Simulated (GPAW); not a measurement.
# MnSi (Pm-3m) in GPAW: single point with LDA

Aim: the single point of MnSi with LDA.

Program: GPAW 26.7.0. These are calculated values, not measurements. Logs are shortened: lines on timing, memory, paths and dates and some standing lists are left out, and cuts for length are marked. The log counts tension as positive stress, the text compression.

**1. The structure**

Symmetry: Pm-3m, No. 221, cubic system. Conventional cell: a = 2.987 Å, b = 2.987 Å, c = 2.987 Å, α = 90.00°, β = 90.00°, γ = 90.00°. Mn (site symmetry m-3m) is surrounded by 8 Si at 2.59 Å. Si (site symmetry m-3m) is surrounded by 8 Mn at 2.59 Å.

The cell was built by a generator and needn't be a form met in nature.

**2. Single point, LDA, collinear spin, ferromagnetic start**

Contents of run.py:

```python
from ase.dft.bandgap import bandgap
from ase.io import read, write
from ase.units import GPa
from gpaw import GPAW, PW

atoms = read('MnSi.xyz')
atoms.set_initial_magnetic_moments([5.0, 0.0])

calc = GPAW(mode=PW(500),
            xc='LDA',
            kpts={'size': (7, 7, 7), 'gamma': True},
            occupations={'name': 'fermi-dirac', 'width': 0.05},
            nbands=20,
            maxiter=120,
            txt='gpaw.txt')
atoms.calc = calc
energy = atoms.get_potential_energy()
forces = atoms.get_forces()
stress = atoms.get_stress()
calc.write('gs.gpw')
write('result.traj', atoms)
print(f'Energy: {energy:.6f} eV')
print('Forces (eV/A):')
print(forces.round(4))
print('Stress (GPa):', (stress / GPa).round(3))
print('Moments:', calc.get_magnetic_moments().round(3))
print('Fermi level:', round(calc.get_fermi_level(), 4), 'eV')
print(f'Gap: {bandgap(calc)[0]:.4f} eV, direct: {bandgap(calc, direct=True)[0]:.4f} eV')
```

Contents of MnSi.xyz:

```xyz
2
Lattice="2.9874314600 0.0000000000 0.0000000000 0.0000000000 2.9874314600 0.0000000000 0.0000000000 0.0000000000 2.9874314600" Properties=species:S:1:pos:R:3 pbc="T T T"
Mn     1.4937157300      1.4937157300      1.4937157300
Si     0.0000000000      0.0000000000      0.0000000000
```

Potentials or basis: the program's PAW data sets (release 1.2.1) made for this functional, pw.

The run is started by

```bash
$ OMP_NUM_THREADS=1 python run.py
```

gpaw.txt:

```text
__  _  _
 | _ |_)|_||  |
 |__||  | ||/\| - 26.7.0

Input parameters:
  mode=PW(ecut=500.0),
  kpts=MonkhorstPack(size=(7, 7, 7), gamma=True),
  maxiter=120,
  nbands=20,
  occupations=Occupations(name='fermi-dirac', width=0.05),
  xc=XC(name='LDA')

Diagonalizing LCAO Hamiltonian
Converting LCAO to pw mode
   .------.
  /|      |
 * |      |
 | |  Mn  |
 | .------.
 |/      /
 Si-----*

Atoms  # Å, Bohr magnetons
|   | symbol |        x |        y |        z |    initial magnetic moments |
|---|--------|----------|----------|----------|-----------------------------|
| 0 |     Mn | 1.493716 | 1.493716 | 1.493716 | ( 0.0000,  0.0000,  5.0000) |
| 1 |     Si | 0.000000 | 0.000000 | 0.000000 | ( 0.0000,  0.0000,  0.0000) |

Unit cell  # Å
| periodic |        x |        y |        z |  lengths |    angles |
|----------|----------|----------|----------|----------|-----------|
|      yes | 2.987431 | 0.000000 | 0.000000 | 2.987431 | 90.000000 |
|      yes | 0.000000 | 2.987431 | 0.000000 | 2.987431 | 90.000000 |
|      yes | 0.000000 | 0.000000 | 2.987431 | 2.987431 | 90.000000 |

Number of symmetries: 48
Symmetry operations  # r_c * U_cc + t_c -> r_c
|    | kind |            matrix            |
|----|------|------------------------------|
|  0 |  E   |  1, 0, 0,  0, 1, 0,  0, 0, 1 |
|  1 |  σ   |  1, 0, 0,  0, 1, 0,  0, 0,-1 |
|  2 |  σ   |  1, 0, 0,  0, 0, 1,  0, 1, 0 |
|  3 |  C4  |  1, 0, 0,  0, 0, 1,  0,-1, 0 |
|  4 |  C4  |  1, 0, 0,  0, 0,-1,  0, 1, 0 |
|  5 |  σ   |  1, 0, 0,  0, 0,-1,  0,-1, 0 |
|  6 |  σ   |  1, 0, 0,  0,-1, 0,  0, 0, 1 |
|  7 |  C2  |  1, 0, 0,  0,-1, 0,  0, 0,-1 |
|  8 |  σ   |  0, 1, 0,  1, 0, 0,  0, 0, 1 |
|  9 |  C2  |  0, 1, 0,  1, 0, 0,  0, 0,-1 |
| 10 |  C3  |  0, 1, 0,  0, 0, 1,  1, 0, 0 |
| 11 |  S6  |  0, 1, 0,  0, 0, 1, -1, 0, 0 |
| 12 |  S6  |  0, 1, 0,  0, 0,-1,  1, 0, 0 |
| 13 |  C3  |  0, 1, 0,  0, 0,-1, -1, 0, 0 |
| 14 |  C4  |  0, 1, 0, -1, 0, 0,  0, 0, 1 |
| 15 |  S4  |  0, 1, 0, -1, 0, 0,  0, 0,-1 |
| 16 |  C3  |  0, 0, 1,  1, 0, 0,  0, 1, 0 |
| 17 |  S6  |  0, 0, 1,  1, 0, 0,  0,-1, 0 |
| 18 |  σ   |  0, 0, 1,  0, 1, 0,  1, 0, 0 |
| 19 |  C4  |  0, 0, 1,  0, 1, 0, -1, 0, 0 |
| 20 |  C2  |  0, 0, 1,  0,-1, 0,  1, 0, 0 |
| 21 |  S4  |  0, 0, 1,  0,-1, 0, -1, 0, 0 |
| 22 |  S6  |  0, 0, 1, -1, 0, 0,  0, 1, 0 |
| 23 |  C3  |  0, 0, 1, -1, 0, 0,  0,-1, 0 |
| 24 |  S6  |  0, 0,-1,  1, 0, 0,  0, 1, 0 |
| 25 |  C3  |  0, 0,-1,  1, 0, 0,  0,-1, 0 |
| 26 |  C4  |  0, 0,-1,  0, 1, 0,  1, 0, 0 |
| 27 |  σ   |  0, 0,-1,  0, 1, 0, -1, 0, 0 |
| 28 |  S4  |  0, 0,-1,  0,-1, 0,  1, 0, 0 |
| 29 |  C2  |  0, 0,-1,  0,-1, 0, -1, 0, 0 |
| 30 |  C3  |  0, 0,-1, -1, 0, 0,  0, 1, 0 |
| 31 |  S6  |  0, 0,-1, -1, 0, 0,  0,-1, 0 |
| 32 |  C4  |  0,-1, 0,  1, 0, 0,  0, 0, 1 |
| 33 |  S4  |  0,-1, 0,  1, 0, 0,  0, 0,-1 |
| 34 |  S6  |  0,-1, 0,  0, 0, 1,  1, 0, 0 |
| 35 |  C3  |  0,-1, 0,  0, 0, 1, -1, 0, 0 |
| 36 |  C3  |  0,-1, 0,  0, 0,-1,  1, 0, 0 |
| 37 |  S6  |  0,-1, 0,  0, 0,-1, -1, 0, 0 |
| 38 |  σ   |  0,-1, 0, -1, 0, 0,  0, 0, 1 |
[... 88 lines left out ...]
    compensation charges:
      type: gauss
      rc: 0.33  # [Å]
      lmax: 2
    cutoffs:
      filter: 1.86  # [Å]
      core: 2.06  # [Å]
    projectors
    | kind |    occ | energy [eV] | rcut [Å] |
    |------|--------|-------------|----------|
    |   3s |  2.000 |     -10.878 |    1.058 |
    |   3p |  2.000 |      -4.162 |    1.058 |
    |    s |        |      16.334 |    1.058 |
    |    p |        |      23.049 |    1.058 |
    |    d |        |       0.000 |    1.058 |

    Using partial waves for Si as LCAO basis

Reference energy: -39314.185157  # eV

eigensolver:
  PPCG
  Converge bands: occupied
  niter=2

density mixing:
  MSR1-Mixer
  Pratt-step length: 0.05
  Maximum mixing coefficient: 0.75
  Old densities: 10
  SVD Regularization: 0.005
  Good broyden scale: 1.0
  Trust region scale: 1.0
  Backstep threshold: 4.0
  History deletion threshold: 6.0
  Fourier metric: weight=20.0, sigma=0.015

occupation numbers:
  Fermi-Dirac:
    width: 0.0500  # eV

poisson solver:
  ecut: 4000.0  # eV

xc functional:
  name: None

convergence criteria:
- Maximum [total energy] change in last 3 cyles: 0.0005 eV / valence electron
- Maximum integral of absolute [dens]ity change: 0.0001 electrons / valence electron
- Maximum integral of absolute [eigenst]ate change: 4e-08 eV^2 / valence electron
maximum number of iterations: 120

SCF iterations
|iter     | |      energy | eigst |  dens |  magmom |
|---------|-|-------------|-------|-------|---------|
|iter:   1| |  -15.793211 | +0.21 |       |  +5.0105|
|iter:   2| |  -15.825873 | -2.41 | -0.85 |  +4.9083|
|iter:   3| |  -16.717395 | -2.35 | -0.88 |  +3.5154|
|iter:   4| |  -16.765039 | -1.88 | -0.98 |  +2.4304|
|iter:   5| |  -16.813823 | -2.64 | -1.12 |  +1.4345|
|iter:   6| |  -16.871846 | -3.02 | -1.45 |  +0.4450|
|iter:   7| |  -16.890574 | -3.27 | -1.65 |  +0.5423|
|iter:   8| |  -16.887001 | -4.05 | -1.84 |  +0.7257|
|iter:   9| |  -16.887497c| -5.21 | -2.53 |  +0.8012|
|iter:  10| |  -16.887645c| -5.92 | -2.97 |  +0.8064|
|iter:  11| |  -16.887643c| -6.64 | -3.56 |  +0.8015|
|iter:  12| |  -16.887669c| -7.77c| -3.84 |  +0.8055|
|iter:  13| |  -16.887686c| -8.15c| -4.19c|  +0.8083|

Converged in 13 steps
Energy contributions relative to reference atoms: (reference = -39314.185157)

Energy contributions:
  Kinetic:         -12.098470
  Coulomb:          11.298364
  Zero:              0.198137
  External:          0.000000
  Xc:              -16.274651
  Entropy:          -0.022131
  Spinorbit:         0.000000
  ----------------------------
  Free energy:     -16.898752
  Extrapolated:    -16.887686

dipole moment: (-6.496491, -6.496491, -6.496491)  # |e|*Ang

Total magnetic moment: (0.000000, 0.000000, 0.808260)

Local magnetic moments
|        x |        y |         z |
|----------|----------|-----------|
| 0.000000 | 0.000000 |  0.822545 |  # Mn   0
| 0.000000 | 0.000000 | -0.038331 |  # Si   1

Fermi level: 8.802
Eigenvalues  # (at kpt = [0.000, 0.000, 0.000])
| band index |      eig [eV] | occ [0-1] |      eig [eV] | occ [0-1] |
|------------|---------------|-----------|---------------|-----------|
|          0 |       -69.663 |     1.000 |       -68.790 |     1.000 |
|          1 |       -38.806 |     1.000 |       -37.960 |     1.000 |
|          2 |       -38.806 |     1.000 |       -37.960 |     1.000 |
|          3 |       -38.806 |     1.000 |       -37.960 |     1.000 |
|          4 |        -3.125 |     1.000 |        -3.094 |     1.000 |
|          5 |         6.361 |     1.000 |         6.795 |     1.000 |
[... 8 lines left out ...]
|         14 |        16.920 |     0.000 |        17.092 |     0.000 |
|         15 |        18.507 |     0.000 |        18.632 |     0.000 |
|        ... |               |           |               |           |
|         19 |        30.018 |     0.000 |        30.172 |     0.000 |

No gap
No difference between direct/indirect transitions

Forces  # eV/Ang
|       x |       y |       z |
|---------|---------|---------|
| 0.00000 | 0.00000 | 0.00000 |  # Mn   0
| 0.00000 | 0.00000 | 0.00000 |  # Si   1

Stress tensor  # eV/Ang^3
|         x |         y |        z |
|-----------|-----------|----------|
|  0.221922 | -0.000000 | 0.000000 |
| -0.000000 |  0.221922 | 0.000000 |
|  0.000000 |  0.000000 | 0.221922 |

# Writing to gs.gpw (mode='')
```

It took 11 s on 1 thread of Arm Neoverse V2, shared host; peak memory 0.14 GiB.

What came out:

```yaml
Free_energy: -16.8988 eV
Pressure: -35.6 GPa
Band_gap_on_the_k_mesh: none (metal or under the smearing width)
Net_moment: 0.81 μB per cell
Site_moments: Mn +0.82; Si -0.04 μB
```

Caveat: the cutoff is short for stress and forces, so pressures can be off by a GPa or more; the pressure on the cell as given is tens of GPa; the moment fell far below its start of 5 μB, so a state of higher moment may lie lower in energy.
